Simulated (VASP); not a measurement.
# NaCl: A learned difference between two levels of theory, by structures for the difference

NaCl, Pm-3m (no. 221), 16 atoms in the cell. PBE, delta-learned machine-learned force field; PAW potentials Cl, Na (PBE set).

| Structures for the difference | Force error with the learned difference (meV/Å) | Force error of the base level alone (meV/Å) | Time for a frame with the difference (s) | Time for a frame at the target level (s) | Time (s) |
|---|---|---|---|---|---|
| 8 | 4.5 | 16.1 | 10.4 | 48.9 | 1016 |
| 30 | 4.0 | 16.1 | 9.8 | 52.0 | 2430 |

Limits: this is another structure than the stable one of the compound.

## Input of the first row

INCAR.step1:
```
PREC = Normal
ENCUT = 340
EDIFF = 1E-6
ISMEAR = 0
SIGMA = 0.05
ALGO = Normal
LREAL = Auto
LASPH = T
NELM = 80
NELMIN = 4
LWAVE = F
LCHARG = F
GGA = PE
KPAR = 4
IBRION = 11
ISIF = 2
NSW = 8
ISYM = 0
```

INCAR.step2, as INCAR.step1 but for:
```
- GGA = PE
+ METAGGA = R2SCAN
+ LMIXTAU = T
```

INCAR.step3:
```
ML_LMLFF = T
ML_MODE = select
ML_ICRITERIA = 0
ML_CTIFOR = 0.002
LWAVE = F
LCHARG = F
```

INCAR.step4:
```
ML_LMLFF = T
ML_MODE = refit
LWAVE = F
LCHARG = F
```

INCAR.step7:
```
PREC = Normal
ENCUT = 340
EDIFF = 1E-6
ISMEAR = 0
SIGMA = 0.05
ALGO = Normal
LREAL = Auto
LASPH = T
NELM = 80
NELMIN = 4
LWAVE = F
LCHARG = F
GGA = PE
KPAR = 4
IBRION = 11
ISIF = 2
NSW = 8
ISYM = 0
ML_LMLFF = T
ML_MODE = delta
ML_OUTPUT_MODE = 1
```

KPOINTS.step1:
```
k-points
0
Monkhorst-Pack
  2 2 2
```

KPOINTS.step3:
```
k-points
0
Gamma
  1 1 1
```

POSCAR.fr.step1:
```
  0.241055879370    0.237290728475    0.240910179936
  0.258463570399    0.268811501338    0.756084291049
  0.245655734331    0.734628828871    0.246416463535
  0.267791643411    0.754220762266    0.750253801481
  0.756420512819    0.248970454417    0.253199528185
  0.730802594556    0.262807197669    0.741440192949
  0.747403990848    0.740405043690    0.238607072079
  0.752444706909    0.745984348651    0.754548555192
  0.016622052763    0.003042644697    0.000602346433
  0.990500392465    0.970070168087    0.483322260954
  0.975928959581    0.506045689401    0.991457746248
  0.992477261483    0.467396543527    0.487091172523
  0.481661629409    0.004342071961    0.010242471523
  0.492435772446    0.021696855368    0.503790568124
  0.475684571146    0.487457844101    0.992262494634
  0.505290422766    0.516697040610    0.497278083309

  0.273792360439    0.224236403096    0.264396971461
  0.258666374953    0.259573794715    0.736685960840
  0.198402191331    0.721853064874    0.254055307809
  0.229380791944    0.767644655387    0.757752866122
  0.771349711382    0.172808001878    0.222488148112
  0.734995261849    0.279517049028    0.713211287554
  0.735167198665    0.678522037164    0.271674176897
  0.746810227445    0.793528720116    0.773853496235
  0.018869016305    0.029141423539    0.050634944366
  0.988173450976    0.913452527141    0.522064727679
  0.001197362683    0.524243500925    0.948448747937
  0.000159600027    0.404981696106    0.475035881446
  0.510324943931    0.057691588399    0.987264791189
  0.462869301804    0.982895035544    0.518343924800
  0.456327042058    0.539663555479    0.033013865216
  0.456667493238    0.522468795589    0.500172291111

  0.312892817305    0.238337895252    0.176271181310
  0.149382030158    0.244240137816    0.707663122550
  0.191906612316    0.720600461886    0.232317002020
  0.267476891255    0.708709378368    0.755974386260
  0.841731360666    0.131487424843    0.211242434394
  0.677101495894    0.307190606886    0.708660059723
  0.659212262112    0.663030659751    0.319059457946
  0.762500893422    0.823350687178    0.800087964691
  0.078495651480    0.948683993552    0.951622841665
  0.008535038624    0.936276928764    0.494613703803
  0.933147035128    0.470747429975    0.951184630241
  0.911352288817    0.395151669880    0.459765484462
  0.487959204981    0.046097470691    0.935668563745
  0.534658240754    0.992268651312    0.450186863833
  0.488517946162    0.497096912251    0.987512436401
  0.386084019127    0.468172582815    0.523979841102

  0.374473051745    0.200267259177    0.248454084474
  0.150660108931    0.187990085113    0.721423359185
  0.180100429080    0.715883815554    0.222559641870
  0.314780117652    0.723374027324    0.741256562178
  0.870920941895    0.142657532741    0.201140786546
  0.644244488948    0.290237861767    0.731988950081
  0.661525647654    0.663723927525    0.294850259524
  0.804310548931    0.794773607537    0.802018611821
  0.163972880531    0.993508251561    0.015682681506
  0.039678151248    0.872949537312    0.526813267352
  0.983340982167    0.496442915698    0.990133313310
  0.865315351279    0.411263632182    0.470477908818
  0.462834669294    0.018725088824    0.915623250422
  0.577117328955    0.984877125913    0.462139566644
  0.522162877287    0.529525288821    0.998512140869
  0.361484346262    0.472353933624    0.458684129483

  0.517120608973    0.070179104357    0.165189771609
  0.250073159862    0.253098392878    0.703420768931
  0.280822888149    0.545749651244    0.144907692977
  0.517151480747    0.720356195634    0.669713311589
  0.016360378027    0.058417062949    0.154032217697
  0.744241379628    0.195302060323    0.664695526456
  0.736546886147    0.583753416550    0.178560782476
  0.029863362417    0.691883677162    0.665286461475
  0.277703702652    0.908148411167    0.874103753493
  0.229951475567    0.867328356483    0.384186963037
  0.008100996754    0.430145189025    0.922557777429
  0.985758509643    0.393559692364    0.404648498821
  0.739032031448    0.872442380281    0.907450700875
  0.751083056720    0.911344782446    0.416663070610
  0.450303969998    0.349726329666    0.914573543239
  0.481108554296    0.433066100129    0.438374302702

  0.555913947260    0.003387143987    0.301693555462
  0.322214382866    0.162443460369    0.785886463253
  0.303343143312    0.488853730580    0.358389424524
  0.544938674832    0.619637828401    0.800998242930
  0.050091993111    0.016641547914    0.212276469589
  0.853621564786    0.141677163451    0.716429166809
  0.795260410164    0.512135899597    0.221996954397
  0.083110757629    0.631012177499    0.800557993179
  0.324650944907    0.813714768473    0.084318634720
  0.302325967048    0.825494490175    0.578238431168
  0.067352256337    0.367303504444    0.039384389963
  0.112257093377    0.261555727196    0.463564263104
  0.779388060818    0.818244238018    0.972616742031
  0.871683503895    0.852275871933    0.463972304576
  0.551802787569    0.295795415908    0.000089539494
  0.592798498721    0.347174422863    0.486033061136

  0.609055907414    0.952254762472    0.260825761583
  0.361096207034    0.113219831307    0.762344872034
  0.366031621904    0.524575837448    0.230578873591
  0.598168387563    0.638730407023    0.769414861196
  0.063937998836    0.961998751938    0.244621574785
  0.872220363007    0.072589827762    0.785832665564
  0.858930357316    0.464724549013    0.232072036415
  0.119032130905    0.586470042023    0.708102709524
  0.323036656451    0.810285703524    0.966406041253
  0.324925437804    0.819189588868    0.524626449765
  0.061378815208    0.245267060821    0.043544008122
  0.062777758052    0.298650547954    0.446751611793
  0.853569285858    0.783744637682    0.012017210652
  0.843191966291    0.766588762124    0.527849792110
  0.589615486744    0.301039755917    0.000614327039
  0.632424920017    0.307155532194    0.513514804505
```

POSCAR.fr.step2:
```
  0.241055879370    0.237290728475    0.240910179936
  0.258463570399    0.268811501338    0.756084291049
  0.245655734331    0.734628828871    0.246416463535
  0.267791643411    0.754220762266    0.750253801481
  0.756420512819    0.248970454417    0.253199528185
  0.730802594556    0.262807197669    0.741440192949
  0.747403990848    0.740405043690    0.238607072079
  0.752444706909    0.745984348651    0.754548555192
  0.016622052763    0.003042644697    0.000602346433
  0.990500392465    0.970070168087    0.483322260954
  0.975928959581    0.506045689401    0.991457746248
  0.992477261483    0.467396543527    0.487091172523
  0.481661629409    0.004342071961    0.010242471523
  0.492435772446    0.021696855368    0.503790568124
  0.475684571146    0.487457844101    0.992262494634
  0.505290422766    0.516697040610    0.497278083309

  0.273792360439    0.224236403096    0.264396971461
  0.258666374953    0.259573794715    0.736685960840
  0.198402191331    0.721853064874    0.254055307809
  0.229380791944    0.767644655387    0.757752866122
  0.771349711382    0.172808001878    0.222488148112
  0.734995261849    0.279517049028    0.713211287554
  0.735167198665    0.678522037164    0.271674176897
  0.746810227445    0.793528720116    0.773853496235
  0.018869016305    0.029141423539    0.050634944366
  0.988173450976    0.913452527141    0.522064727679
  0.001197362683    0.524243500925    0.948448747937
  0.000159600027    0.404981696106    0.475035881446
  0.510324943931    0.057691588399    0.987264791189
  0.462869301804    0.982895035544    0.518343924800
  0.456327042058    0.539663555479    0.033013865216
  0.456667493238    0.522468795589    0.500172291111

  0.312892817305    0.238337895252    0.176271181310
  0.149382030158    0.244240137816    0.707663122550
  0.191906612316    0.720600461886    0.232317002020
  0.267476891255    0.708709378368    0.755974386260
  0.841731360666    0.131487424843    0.211242434394
  0.677101495894    0.307190606886    0.708660059723
  0.659212262112    0.663030659751    0.319059457946
  0.762500893422    0.823350687178    0.800087964691
  0.078495651480    0.948683993552    0.951622841665
  0.008535038624    0.936276928764    0.494613703803
  0.933147035128    0.470747429975    0.951184630241
  0.911352288817    0.395151669880    0.459765484462
  0.487959204981    0.046097470691    0.935668563745
  0.534658240754    0.992268651312    0.450186863833
  0.488517946162    0.497096912251    0.987512436401
  0.386084019127    0.468172582815    0.523979841102

  0.374473051745    0.200267259177    0.248454084474
  0.150660108931    0.187990085113    0.721423359185
  0.180100429080    0.715883815554    0.222559641870
  0.314780117652    0.723374027324    0.741256562178
  0.870920941895    0.142657532741    0.201140786546
  0.644244488948    0.290237861767    0.731988950081
  0.661525647654    0.663723927525    0.294850259524
  0.804310548931    0.794773607537    0.802018611821
  0.163972880531    0.993508251561    0.015682681506
  0.039678151248    0.872949537312    0.526813267352
  0.983340982167    0.496442915698    0.990133313310
  0.865315351279    0.411263632182    0.470477908818
  0.462834669294    0.018725088824    0.915623250422
  0.577117328955    0.984877125913    0.462139566644
  0.522162877287    0.529525288821    0.998512140869
  0.361484346262    0.472353933624    0.458684129483

  0.517120608973    0.070179104357    0.165189771609
  0.250073159862    0.253098392878    0.703420768931
  0.280822888149    0.545749651244    0.144907692977
  0.517151480747    0.720356195634    0.669713311589
  0.016360378027    0.058417062949    0.154032217697
  0.744241379628    0.195302060323    0.664695526456
  0.736546886147    0.583753416550    0.178560782476
  0.029863362417    0.691883677162    0.665286461475
  0.277703702652    0.908148411167    0.874103753493
  0.229951475567    0.867328356483    0.384186963037
  0.008100996754    0.430145189025    0.922557777429
  0.985758509643    0.393559692364    0.404648498821
  0.739032031448    0.872442380281    0.907450700875
  0.751083056720    0.911344782446    0.416663070610
  0.450303969998    0.349726329666    0.914573543239
  0.481108554296    0.433066100129    0.438374302702

  0.555913947260    0.003387143987    0.301693555462
  0.322214382866    0.162443460369    0.785886463253
  0.303343143312    0.488853730580    0.358389424524
  0.544938674832    0.619637828401    0.800998242930
  0.050091993111    0.016641547914    0.212276469589
  0.853621564786    0.141677163451    0.716429166809
  0.795260410164    0.512135899597    0.221996954397
  0.083110757629    0.631012177499    0.800557993179
  0.324650944907    0.813714768473    0.084318634720
  0.302325967048    0.825494490175    0.578238431168
  0.067352256337    0.367303504444    0.039384389963
  0.112257093377    0.261555727196    0.463564263104
  0.779388060818    0.818244238018    0.972616742031
  0.871683503895    0.852275871933    0.463972304576
  0.551802787569    0.295795415908    0.000089539494
  0.592798498721    0.347174422863    0.486033061136

  0.609055907414    0.952254762472    0.260825761583
  0.361096207034    0.113219831307    0.762344872034
  0.366031621904    0.524575837448    0.230578873591
  0.598168387563    0.638730407023    0.769414861196
  0.063937998836    0.961998751938    0.244621574785
  0.872220363007    0.072589827762    0.785832665564
  0.858930357316    0.464724549013    0.232072036415
  0.119032130905    0.586470042023    0.708102709524
  0.323036656451    0.810285703524    0.966406041253
  0.324925437804    0.819189588868    0.524626449765
  0.061378815208    0.245267060821    0.043544008122
  0.062777758052    0.298650547954    0.446751611793
  0.853569285858    0.783744637682    0.012017210652
  0.843191966291    0.766588762124    0.527849792110
  0.589615486744    0.301039755917    0.000614327039
  0.632424920017    0.307155532194    0.513514804505
```

6 further input files aren't shown.

Commands (each step's output is kept before the next begins):
```
cat potpaw_PBE.64/Cl/POTCAR potpaw_PBE.64/Na/POTCAR > POTCAR
# POSCAR.fr: 7 further structures after the one in POSCAR, taken evenly from ML_AB
cp INCAR.step1 INCAR
cp KPOINTS.step1 KPOINTS
cp POSCAR.step1 POSCAR
mpirun -np 4 vasp_std < POSCAR.fr > vasp.out
# POSCAR.fr: 7 further structures after the one in POSCAR, taken evenly from ML_AB
cp INCAR.step2 INCAR
mpirun -np 4 vasp_std < POSCAR.fr > vasp.out
# ML_AB written from the two interactive runs: energies, forces and stresses of the target level less those of the base level
cp INCAR.step3 INCAR
cp KPOINTS.step3 KPOINTS
cp POSCAR.step3 POSCAR
mpirun -np 4 vasp_gam > vasp.out
cp ML_ABN ML_AB
cp INCAR.step4 INCAR
mpirun -np 4 vasp_gam > vasp.out
# POSCAR.test: 7 further structures after the one in POSCAR, taken evenly from XDATCAR of a force-field run
cp INCAR.step1 INCAR
cp KPOINTS.step1 KPOINTS
cp POSCAR.step5 POSCAR
mpirun -np 4 vasp_std < POSCAR.test > vasp.out
# POSCAR.test: 7 further structures after the one in POSCAR, taken evenly from XDATCAR of a force-field run
cp INCAR.step2 INCAR
mpirun -np 4 vasp_std < POSCAR.test > vasp.out
cp ML_FFN ML_FF
# POSCAR.test: 7 further structures after the one in POSCAR, taken evenly from XDATCAR of a force-field run
cp INCAR.step7 INCAR
mpirun -np 4 vasp_std < POSCAR.test > vasp.out
```

Changes of the last row against the first:
```
(steps 1 and 2)
- NSW = 8
+ NSW = 30
```

VASP 6.6.1 took 1016 s on 4 cores (AMD EPYC 7R43 (Zen 3)), a shared host.
